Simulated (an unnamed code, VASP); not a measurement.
**WS2: VASP beside the unnamed code**

Wanted: the spread between two codes on one cell, functional and k mesh. The cell is taken from a series of runs on this material, whose earlier steps may have relaxed, scaled, displaced or heated it; both programs get it as it stands.

Main program and level: unnamed code; plane waves, with VASP 6.6.1 beside it; PBE.

### 1. The starting structure

The cell holds 75 atoms: 25 W and 50 S. Its edges and angles: a = 15.900 Å, b = 15.900 Å, c = 18.500 Å, α = 90.0°, β = 90.0°, γ = 120.0°. It derives from MoS2 (monolayer 2H MoS2-WS2), repeated 5×5×1. Vacuum lies along c.

### 2. The unnamed code: single point, PBE

The unnamed code runs on its default PAW (the set named soft_2) files.

With cell and atoms fixed, the geometry can't cause a difference; cores, projectors, grids and the points listed under the comparison can.

input.yaml reads:

```yaml
crystal:
  lattice:
    - [15.9, 0.0, 0.0]
    - [-7.95, 13.7698, 0.0]
    - [0.0, 0.0, 18.5]
  atoms:
    - { symbol: W, position: [0.0016, 0.99911, 0.49943] }
    - { symbol: S, position: [0.13261, 0.06792, 0.58238] }
    - { symbol: S, position: [0.13498, 0.06556, 0.41548] }
    - { symbol: W, position: [0.00075, 0.20212, 0.49777] }
    - { symbol: S, position: [0.13265, 0.26611, 0.58609] }
    - { symbol: S, position: [0.13182, 0.26642, 0.41419] }
    - { symbol: W, position: [0.00048, 0.40085, 0.49881] }
    - { symbol: S, position: [0.13543, 0.46798, 0.58541] }
    - { symbol: S, position: [0.13397, 0.46567, 0.415] }
    - { symbol: W, position: [0.99863, 0.59961, 0.50057] }
    - { symbol: S, position: [0.13218, 0.66609, 0.58412] }
    - { symbol: S, position: [0.13178, 0.66569, 0.41512] }
    - { symbol: W, position: [0.99876, 0.80034, 0.50179] }
    - { symbol: S, position: [0.13413, 0.86639, 0.58391] }
    - { symbol: S, position: [0.13362, 0.86912, 0.41519] }
    - { symbol: W, position: [0.19934, 0.00028, 0.50227] }
    - { symbol: S, position: [0.33393, 0.06756, 0.58519] }
    - { symbol: S, position: [0.33206, 0.06501, 0.41476] }
    - { symbol: W, position: [0.20016, 0.20085, 0.50091] }
    - { symbol: S, position: [0.33471, 0.26708, 0.58582] }
    - { symbol: S, position: [0.33329, 0.26849, 0.41569] }
    - { symbol: W, position: [0.19998, 0.40071, 0.49992] }
    - { symbol: S, position: [0.33586, 0.46887, 0.58723] }
    - { symbol: S, position: [0.33053, 0.46457, 0.41459] }
    - { symbol: W, position: [0.20084, 0.60127, 0.50034] }
    - { symbol: S, position: [0.33057, 0.66622, 0.58576] }
    - { symbol: S, position: [0.33418, 0.66777, 0.41489] }
    - { symbol: W, position: [0.19988, 0.80027, 0.50044] }
    - { symbol: S, position: [0.33367, 0.86684, 0.58414] }
    - { symbol: S, position: [0.3339, 0.86684, 0.41636] }
    - { symbol: W, position: [0.40164, 0.00027, 0.49959] }
    - { symbol: S, position: [0.53284, 0.06728, 0.58495] }
    - { symbol: S, position: [0.53293, 0.06673, 0.41446] }
    - { symbol: W, position: [0.40055, 0.19935, 0.50132] }
    - { symbol: S, position: [0.53427, 0.26753, 0.58368] }
    - { symbol: S, position: [0.53408, 0.26774, 0.4141] }
    - { symbol: W, position: [0.39969, 0.40005, 0.49852] }
    - { symbol: S, position: [0.53434, 0.4679, 0.58394] }
    - { symbol: S, position: [0.53282, 0.46476, 0.41509] }
    - { symbol: W, position: [0.39878, 0.60163, 0.50044] }
    - { symbol: S, position: [0.53274, 0.66554, 0.58624] }
    - { symbol: S, position: [0.53446, 0.66397, 0.41647] }
    - { symbol: W, position: [0.40229, 0.80049, 0.4987] }
    - { symbol: S, position: [0.53429, 0.8664, 0.58421] }
    - { symbol: S, position: [0.53219, 0.86747, 0.41599] }
    - { symbol: W, position: [0.59959, 0.00076, 0.49876] }
    - { symbol: S, position: [0.73438, 0.06673, 0.58466] }
    - { symbol: S, position: [0.73384, 0.06793, 0.41595] }
    - { symbol: W, position: [0.60077, 0.2002, 0.50008] }
    - { symbol: S, position: [0.73428, 0.267, 0.5856] }
    - { symbol: S, position: [0.73118, 0.26313, 0.41626] }
    - { symbol: W, position: [0.60307, 0.40064, 0.49989] }
    - { symbol: S, position: [0.73308, 0.46649, 0.58488] }
    - { symbol: S, position: [0.73155, 0.46592, 0.41406] }
    - { symbol: W, position: [0.6001, 0.59957, 0.50054] }
    - { symbol: S, position: [0.73383, 0.6681, 0.5851] }
    - { symbol: S, position: [0.73471, 0.66391, 0.41444] }
    - { symbol: W, position: [0.60297, 0.80367, 0.49973] }
    - { symbol: S, position: [0.73322, 0.86634, 0.5863] }
    - { symbol: S, position: [0.73347, 0.86765, 0.41479] }
    - { symbol: W, position: [0.79863, 0.00046, 0.50054] }
    - { symbol: S, position: [0.93488, 0.06651, 0.5842] }
    - { symbol: S, position: [0.93422, 0.06702, 0.41544] }
    - { symbol: W, position: [0.80075, 0.20169, 0.5004] }
    - { symbol: S, position: [0.93654, 0.26828, 0.58558] }
    - { symbol: S, position: [0.93172, 0.26754, 0.41559] }
    - { symbol: W, position: [0.80178, 0.40152, 0.49957] }
    - { symbol: S, position: [0.93396, 0.46585, 0.58698] }
    - { symbol: S, position: [0.93038, 0.46411, 0.41335] }
    - { symbol: W, position: [0.79807, 0.59837, 0.50211] }
    - { symbol: S, position: [0.93195, 0.66472, 0.58607] }
    - { symbol: S, position: [0.9317, 0.66487, 0.41608] }
    - { symbol: W, position: [0.80047, 0.79937, 0.50152] }
    - { symbol: S, position: [0.93467, 0.86902, 0.58541] }
    - { symbol: S, position: [0.93537, 0.86683, 0.41382] }
kpoints:
  mp_grid: { grid: [1, 1, 1] }
hamiltonian:
  xc: pbe
scf:
  occupations: { method: fermi_dirac, width: 0.025 }
output:
  forces: true
```

On the command line:

```sh
dft run input.yaml --threads 5 --pin off --max-ram 76800MiB --backend cuda --events-out ev --progress --plain --runs-dir out
```

Numbers of over 12 decimals in the logs are rounded to 6 here.

The log of the run:

```text
Engine: dft, x86_64-unknown-linux-gnu
Pseudopotentials: kind: paw
Pseudopotential: W, paw, valence charge 14, recommended cutoff 420 eV (normal), W.paw
Pseudopotential: S, paw, valence charge 6, recommended cutoff 420 eV (normal), S.paw
Functional definition: PBE
  parameter kappa = 0.804
  parameter beta = 0.066725
  exchange = pbe_x(kappa = kappa, mu = beta*pi^2/3)
  correlation = pbe_c(beta = beta)
device memory: the entry about to start is reckoned to put 6.8 GiB on a device that reports 70.2 GiB free
GPU FFT provider: cuFFT
GPU libraries: cuBLAS 13.8.2, cuFFT 12.4.0, cuSOLVER 12.3.4
Crystal: 75 atoms, lattice volume = 4050.387 Å³
Basis set: ecut = 420 eV, 79165 PW (Γ), exchange–correlation on 216×216×250 points (8 copies of the dense FFT grid, shifted against one another)
Bands: 400, of which v1, the nominal top of the filled ones, is band 325 counted from 1 (324 counted from 0)
Symmetry: 1 space group operations
Space group: P1 (ITA 1), of the structure as read, at distance tolerance 1.6e-4 Å
k-points: 1
Non-local potential: W, projectors of the file, l = 0: 3, l = 1: 2, l = 2: 2, l = 3: 1
Non-local potential: S, projectors of the file, l = 0: 2, l = 1: 2, l = 2: 2
PAW form: soft (Blöchl's): semilocal exchange-correlation on the pseudo side does not see the compensation charge
PAW one-centre angular grid: W, 590 points (default); XC on 64 Gauss nodes
PAW one-centre angular grid: S, 110 points (default); XC on 64 Gauss nodes
Initial density: superposition of atomic densities (neutral atoms: chi_scale 0, normalization atom), corrected by the library's trained network
Initial wavefunctions: pseudopotential atomic-orbital guess
GPU buffer pool allocated for 1458000 grid points (all kernels)
GPU transforms: local potential and band sums: pruned to the plane-wave sphere, on 108×108×125
Functional: x = pbe(κ = 0.804, μ = 0.219515), c = pbe(β = 0.066725)
SCF iter   1: F=—  HF=-304785.082460 eV  |F-HF|=—  |Δ(HF+E_count)|=         —  Δρ=3.23e-3  dr2=5.00e-1  ethr=1.77e-3  ⟨swp⟩=9.0  Hψ=1756  notcnv=0  defer=8
preconditioner: auto → Resta (q_TF=auto, 2.011 Å⁻¹)  ε∞=3.2  [insulator: Δε(μ)=2.094 eV  Ē_g=8.262 eV  σ=0.025 eV  W_gap=1.00  n_scr=538 (ndim 8)  ℏωp=12.4 eV  f_vac=0.638  D(μ)=0.00/eV (n_scr^D=0)  ε∞_Penn≈3.2  vacuum switching on, ρ_ref=5.0e-3 e/Å³]
SCF iter   2: F=—  HF=-304785.153777 eV  |F-HF|=—  |Δ(HF+E_count)|=   7.13e-2  Δρ=1.84e-3  dr2=1.35e-1  ethr=7.69e-5  ⟨swp⟩=4.0  Hψ=995  notcnv=0  defer=57
SCF iter   3: F=—  HF=-304785.184434 eV  |F-HF|=—  |Δ(HF+E_count)|=   3.07e-2  Δρ=1.07e-3  dr2=3.10e-2  ethr=2.08e-5  ⟨swp⟩=2.0  Hψ=535  notcnv=0  defer=34
automatic band count: iteration 3 solves 377 bands in place of 400: the levels show a gap, and the empty bands left out lie too high to hold charge; the band table lists the bands solved (type scf.n_extra_bands for more)
SCF iter   4: F=—  HF=-304785.218117 eV  |F-HF|=—  |Δ(HF+E_count)|=   3.37e-2  Δρ=5.55e-4  dr2=4.00e-2  ethr=4.76e-6  ⟨swp⟩=2.0  Hψ=536  notcnv=0  defer=34
SCF iter   5: F=—  HF=-304785.219900 eV  |F-HF|=—  |Δ(HF+E_count)|=   1.78e-3  Δρ=1.14e-4  dr2=8.89e-4  ethr=4.76e-6  ⟨swp⟩=2.0  Hψ=495  notcnv=0  defer=34
SCF iter   6: F=—  HF=-304785.214055 eV  |F-HF|=—  |Δ(HF+E_count)|=   5.85e-3  Δρ=5.61e-5  dr2=5.57e-4  ethr=1.37e-7  ⟨swp⟩=3.0  Hψ=580  notcnv=0  defer=34
SCF iter   7: F=—  HF=-304785.213970 eV  |F-HF|=—  |Δ(HF+E_count)|=   8.41e-5  Δρ=3.70e-5  dr2=1.69e-4  ethr=8.57e-8  ⟨swp⟩=2.0  Hψ=481  notcnv=0  defer=34
SCF iter   8: F=—  HF=-304785.213992 eV  |F-HF|=—  |Δ(HF+E_count)|=   2.19e-5  Δρ=1.34e-5  dr2=8.80e-6  ethr=2.60e-8  ⟨swp⟩=2.0  Hψ=498  notcnv=0  defer=34
SCF iter   9: F=—  HF=-304785.216867 eV  |F-HF|=—  |Δ(HF+E_count)|=   2.88e-3  Δρ=6.14e-6  dr2=4.14e-6  ethr=1.35e-9  ⟨swp⟩=2.0  Hψ=602  notcnv=0  defer=34
SCF iter  10: F=—  HF=-304785.216867 eV  |F-HF|=—  |Δ(HF+E_count)|=   1.27e-7  Δρ=3.09e-6  dr2=1.35e-6  ethr=6.37e-10  ⟨swp⟩=3.0  Hψ=518  notcnv=0  defer=34
SCF iter  11: F=—  HF=-304785.216867 eV  |F-HF|=—  |Δ(HF+E_count)|=   2.06e-7  Δρ=1.21e-6  dr2=1.20e-7  ethr=2.08e-10  ⟨swp⟩=3.0  Hψ=552  notcnv=0  defer=34
SCF iter  12: F=-304785.216867 eV  HF=-304785.216867 eV  |F-HF|=1.02e-7  |Δ(HF+E_count)|=   8.13e-8  Δρ=5.03e-7  dr2=6.08e-9  ethr=1.54e-11  ⟨swp⟩=4.0  Hψ=1130  notcnv=0
SCF 1 converged in 12 iterations: F = -304785.216867 eV  dr2 = 6.08e-9
  greatest PAW one-centre occupation: 1.000 electrons in one spin orbital (limit 2), on the W atom at site 39 (counted from 0), in its partial waves of l = 0
SCF converged after 12 iterations
Free energy (F): -304785.216867 eV
Harris-Foulkes:  -304785.216867 eV  (|F-HF|=1.02e-7)
Internal energy: -304785.216867 eV  (E = F + TS)
E sigma→0 (E₀):  -304785.216867 eV
Fermi energy:    0.808718 eV
--- Per-component energies (eV) ---
  E_band       = -11966.126718
  E_kinetic    = 16634.977305
  E_local      = -352343.051990  (includes V_loc(G=0)·N_el)
  E_nonlocal   = 1431.638141
  E_hartree    = 168024.381978
  E_xc         = -11544.284669
  E_vxc        = -10362.340817  (∫ρ·V_xc dr)
  E_paw        = -244077.010072  (= ΣΔE_a)
  E_vpaw       = -3376.102805  (= ΣTr[D̂ρ^β])
  E_aug_tail   = -0.001469  (compensation charges beyond the density's cutoff)
  E_ewald      = 117088.133908
  E_smearing   = -0.000000  (= −TS)
  E_closure    = 0.000000  (closes the sum)
  Σ components = -304785.216867   (vs F -304785.216867, Δ=0.00e0)
--- Forces (eV/Å), atoms counted from 1 ---
  atom   1  W     -0.75327970     0.20108152    -0.37657662
  atom   2  S      0.13927983    -0.04133411     1.18606009
  atom   3  S     -0.16645142     0.37049669    -0.10519846
  atom   4  W      0.08831771    -0.49989373     1.12448196
  atom   5  S     -0.09053509     0.21369754    -0.39651587
  atom   6  S      0.39264885     0.19118189     0.02349219
  atom   7  W     -0.03205346     0.11562327     0.74871656
  atom   8  S     -0.29610053    -0.09619381    -0.21012425
  atom   9  S     -0.18084963     0.38083849    -0.11256924
  atom  10  W      0.27723685    -0.55514754    -0.26567783
  atom  11  S      0.04070980     0.13375673     0.30271829
  atom  12  S      0.00423442     0.18754044     0.06244130
  atom  13  W      0.48680851    -0.31091535    -0.78341786
  atom  14  S     -0.22392338    -0.04557978     0.75599288
  atom  15  S      0.00803504    -0.38099501     0.34834890
  atom  16  W      0.65644969     0.06184657    -1.05055233
  atom  17  S      0.19512061    -0.25046086     0.24602237
  atom  18  S      0.02048897     0.21880253     0.39668994
  atom  19  W     -0.03171915     0.14297205    -0.59878369
  atom  20  S     -0.16007147     0.11562810    -0.17046799
  atom  21  S      0.26714232    -0.53617385    -0.09255613
  atom  22  W      0.38482887    -0.39876501     0.62290411
  atom  23  S     -0.24705720    -0.25779275    -0.74543912
  atom  24  S      0.17946389     0.57805318     0.09968302
[...]
atom  68  S     -0.05537827     0.10586866    -0.55479004
  atom  69  S      0.32810068     0.54610521     0.22755231
  atom  70  W      0.43252181     0.27620576    -0.86071895
  atom  71  S     -0.04382491     0.26643856     0.12824136
  atom  72  S     -0.14182915     0.28848172     0.19998794
  atom  73  W     -0.12074716     0.52088253    -1.09989359
  atom  74  S     -0.06119195    -0.26110359     0.28614432
  atom  75  S     -0.33071086    -0.24345997     0.41250412
  max |Σ_I F_I| component: 2.38e-6 eV/Å
```

Wall time 3.5 s (1 × NVIDIA H100 80GB HBM3 with 5 threads of AMD EPYC 7R13 (Zen 3), shared host); peak memory 1.6 GiB.

### 3. VASP: single point, PBE

The same cell, functional, mesh and smearing now go to VASP, with its own data sets.

Lines of VASP's logs that name or quote its potential files are left out.

INCAR reads:

```
SYSTEM = WS2
PREC = Accurate
ENCUT = 520
EDIFF = 1E-06
NELM = 120
ISMEAR = -1
SIGMA = 0.025
LREAL = Auto
ALGO = Normal
GGA = PE
NBANDS = 280
LASPH = .TRUE.
LORBIT = 11
LWAVE = .FALSE.
LCHARG = .FALSE.
ISIF = 2
GGA_COMPAT = .FALSE.
EFERMI = MIDGAP
NCORE = 2
```

POSCAR reads:

```
WS2
1.0
   15.9000000000      0.0000000000      0.0000000000
   -7.9500000000     13.7698000000      0.0000000000
    0.0000000000      0.0000000000     18.5000000000
W S
25 50
Direct
    0.0016000000      0.9991100000      0.4994300000
    0.0007500000      0.2021200000      0.4977700000
    0.0004800000      0.4008500000      0.4988100000
    0.9986300000      0.5996100000      0.5005700000
    0.9987600000      0.8003400000      0.5017900000
    0.1993400000      0.0002800000      0.5022700000
    0.2001600000      0.2008500000      0.5009100000
    0.1999800000      0.4007100000      0.4999200000
    0.2008400000      0.6012700000      0.5003400000
    0.1998800000      0.8002700000      0.5004400000
    0.4016400000      0.0002700000      0.4995900000
    0.4005500000      0.1993500000      0.5013200000
    0.3996900000      0.4000500000      0.4985200000
    0.3987800000      0.6016300000      0.5004400000
    0.4022900000      0.8004900000      0.4987000000
    0.5995900000      0.0007600000      0.4987600000
    0.6007700000      0.2002000000      0.5000800000
    0.6030700000      0.4006400000      0.4998900000
    0.6001000000      0.5995700000      0.5005400000
    0.6029700000      0.8036700000      0.4997300000
    0.7986300000      0.0004600000      0.5005400000
    0.8007500000      0.2016900000      0.5004000000
    0.8017800000      0.4015200000      0.4995700000
    0.7980700000      0.5983700000      0.5021100000
    0.8004700000      0.7993700000      0.5015200000
    0.1326100000      0.0679200000      0.5823800000
    0.1349800000      0.0655600000      0.4154800000
    0.1326500000      0.2661100000      0.5860900000
    0.1318200000      0.2664200000      0.4141900000
    0.1354300000      0.4679800000      0.5854100000
    0.1339700000      0.4656700000      0.4150000000
    0.1321800000      0.6660900000      0.5841200000
    0.1317800000      0.6656900000      0.4151200000
    0.1341300000      0.8663900000      0.5839100000
    0.1336200000      0.8691200000      0.4151900000
    0.3339300000      0.0675600000      0.5851900000
    0.3320600000      0.0650100000      0.4147600000
    0.3347100000      0.2670800000      0.5858200000
    0.3332900000      0.2684900000      0.4156900000
    0.3358600000      0.4688700000      0.5872300000
    0.3305300000      0.4645700000      0.4145900000
    0.3305700000      0.6662200000      0.5857600000
    0.3341800000      0.6677700000      0.4148900000
    0.3336700000      0.8668400000      0.5841400000
    0.3339000000      0.8668400000      0.4163600000
    0.5328400000      0.0672800000      0.5849500000
    0.5329300000      0.0667300000      0.4144600000
    0.5342700000      0.2675300000      0.5836800000
    0.5340800000      0.2677400000      0.4141000000
    0.5343400000      0.4679000000      0.5839400000
    0.5328200000      0.4647600000      0.4150900000
    0.5327400000      0.6655400000      0.5862400000
    0.5344600000      0.6639700000      0.4164700000
    0.5342900000      0.8664000000      0.5842100000
    0.5321900000      0.8674700000      0.4159900000
    0.7343800000      0.0667300000      0.5846600000
    0.7338400000      0.0679300000      0.4159500000
    0.7342800000      0.2670000000      0.5856000000
    0.7311800000      0.2631300000      0.4162600000
    0.7330800000      0.4664900000      0.5848800000
    0.7315500000      0.4659200000      0.4140600000
    0.7338300000      0.6681000000      0.5851000000
    0.7347100000      0.6639100000      0.4144400000
    0.7332200000      0.8663400000      0.5863000000
    0.7334700000      0.8676500000      0.4147900000
    0.9348800000      0.0665100000      0.5842000000
    0.9342200000      0.0670200000      0.4154400000
    0.9365400000      0.2682800000      0.5855800000
    0.9317200000      0.2675400000      0.4155900000
    0.9339600000      0.4658500000      0.5869800000
    0.9303800000      0.4641100000      0.4133500000
    0.9319500000      0.6647200000      0.5860700000
    0.9317000000      0.6648700000      0.4160800000
    0.9346700000      0.8690200000      0.5854100000
    0.9353700000      0.8668300000      0.4138200000
```

KPOINTS reads:

```
Automatic mesh
0
Gamma
1 1 1
0 0 0
```

PAW data sets: W and S (PBE family, release 64).

On the command line:

```sh
mpirun -np 8 vasp_gam
```

The log of the run:

```text
[banner, memory and clock lines left out]
running    8 mpi-ranks, on    1 nodes
[...]
LDA part: xc-table for (Slater+PW92), standard interpolation
 POSCAR, INCAR and KPOINTS ok, starting setup
[...]
entering main loop
       N       E                     dE             d eps       ncg     rms          rms(c)
DAV:   1     0.446417889582E+04    0.44642E+04   -0.18090E+05   576   0.132E+03
DAV:   2     0.915350701712E+02   -0.43726E+04   -0.42261E+04   904   0.272E+02
DAV:   3    -0.599558437851E+03   -0.69109E+03   -0.68575E+03   688   0.120E+02
DAV:   4    -0.628142498834E+03   -0.28584E+02   -0.28349E+02   720   0.270E+01
[...]
DAV:  29    -0.592435300506E+03   -0.39480E-05   -0.11869E-07   416   0.279E-04    0.258E-04
DAV:  30    -0.592435301729E+03   -0.12226E-05   -0.62009E-09   392   0.201E-04    0.231E-04
DAV:  31    -0.592435302065E+03   -0.33644E-06    0.25637E-08   376   0.125E-04
   1 F= -.59243530E+03 E0= -.59243530E+03  d E =-.134095E-17
```

Parts of OUTCAR (step 3):

```text
  FREE ENERGIE OF THE ION-ELECTRON SYSTEM (eV)
  ---------------------------------------------------
  free  energy   TOTEN  =      -592.4353020655 eV

  energy  without entropy=     -592.4353020655  energy(sigma->0) =     -592.43530207
```

This run has no spin polarisation, so a moment on W, if there is one, isn't seen. The data set W keeps the semicore shell frozen, which is cheaper and a little less accurate.

### 4. Differences

Known differences besides the potentials themselves: the data sets hold 650 valence electrons in the unnamed code (on its default PAW (the set named soft_2) files) and 450 in VASP; the cutoff is 420 eV in the unnamed code and 520 eV in VASP (PREC = Accurate, projectors in real space). Total energies have different zeros and are not compared.

Compared:

| quantity | unnamed code | VASP | difference |
| --- | --- | --- | --- |
| gap on the k mesh (eV) | 2.111 | 2.121 | -0.010 |

Forces on 10 of the 75 atoms, those with the largest forces and the largest differences (eV/Å; atoms numbered as in POSCAR):

| atom | unnamed code x, y, z | VASP x, y, z |
| --- | --- | --- |
| W2 | 0.088, -0.500, 1.124 | 0.089, -0.502, 1.128 |
| W6 | 0.656, 0.062, -1.051 | 0.662, 0.061, -1.051 |
| W12 | -0.322, 0.376, -1.020 | -0.322, 0.376, -1.020 |
| W15 | -0.813, -0.343, 1.057 | -0.811, -0.349, 1.062 |
| W20 | -0.239, -1.444, 0.201 | -0.233, -1.446, 0.203 |
| W25 | -0.121, 0.521, -1.100 | -0.117, 0.525, -1.099 |
| S26 | 0.139, -0.041, 1.186 | 0.139, -0.040, 1.135 |
| S40 | -0.247, -0.258, -0.745 | -0.249, -0.257, -0.813 |
| S52 | -0.084, 0.451, -0.468 | -0.086, 0.454, -0.537 |
| S70 | -0.055, 0.106, -0.555 | -0.056, 0.106, -0.622 |

The forces differ by 29 meV/Å r.m.s., which is 7.2 % of the r.m.s. force of 0.403 eV/Å (both taken over all components). A gap on the mesh is an upper bound, since the band edges may lie between its points; neither run holds spin-orbit coupling, which can move the band edges of a compound of W. Where the cell holds vacuum, a pressure given here is an average over it and none of the material.

### 5. Results

```yaml
r_m_s_force_difference_single_point_pbe: 7.2 % of the r.m.s. force
```

In words: The r.m.s. force difference is 7.2 % of the r.m.s. force (single point, PBE), beyond the 3 % picked in this series as the mark of a large difference. The data sets hold unlike numbers of valence electrons (650 in the unnamed code and 450 in VASP), so part of the differences may come from the potentials. What causes the difference of the single point, PBE pair stays open here. How closely two codes agree says nothing of how well the functional describes the real material.

[Lines on the potential files, build, host, timing and source positions are cut from VASP's logs without a mark.]

[Logs are printed without paths, hosts, clocks, repeated set-up lines and the standing remarks that a program may print on its own settings, such as how far it seeks lower states.]

[Hosts, paths, dates, database ids (printed as entryN), source tags and the programs' standing remarks are cut or masked in the printed files.]

[VASP runs that did not converge can be left out without a line of their own.]
